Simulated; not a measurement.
# AgHSe₂: reading a single point

```
CELL_PARAMETERS angstrom
3.58299 0.00000 0.00000
-1.79149 3.10296 0.00000
-1.79149 1.03432 6.86634
ATOMIC_POSITIONS crystal
Se 0.14000 0.86000 0.42000
H 0.73000 0.27000 0.19000
Ag 0.27000 0.73000 0.81000
Se 0.00000 0.00000 0.00000
```

Single point with r2SCAN, no spin polarisation. Cutoff 500 eV, PAW datasets, 10×10×10 Γ-centred k mesh, fermi-dirac filling (width 0.1228 eV).

- Forces: The largest is on Ag3: 2.27 eV/Å, components (0.00, 0.00, -2.27). It makes 122° with the line to a nearest neighbour, Se4 at 2.45 Å.
- Stress: The pressure is 2.2 GPa (compression positive), so with the atoms held at these fractions the cell would first expand; the forces are large, so a full relaxation may end otherwise. The principal stresses 0.1, 3.3, 3.3 GPa differ, so its shape would change too.
- Formation energy: 0.88 eV an atom against the elements' usual phases (free molecules for gases, crystals otherwise, with no correction for O₂ or N₂), so at this geometry it isn't bound against them. Relaxing would lower it.
- At the Fermi level: It is a metal, with about 3.2 states/eV a cell as the mean within 0.25 eV of the Fermi level, mostly Se p (83 %).

Origin: a known structure type with other elements, at an estimated volume, so it need not be a known compound. Caveats: many states at the Fermi level without spin polarisation, so a magnetic state may lie lower; atoms or cell far from equilibrium.

The run behind this (4 atoms in its input) needed 2.7 min on one thread (processor not recorded). The program was a development build.
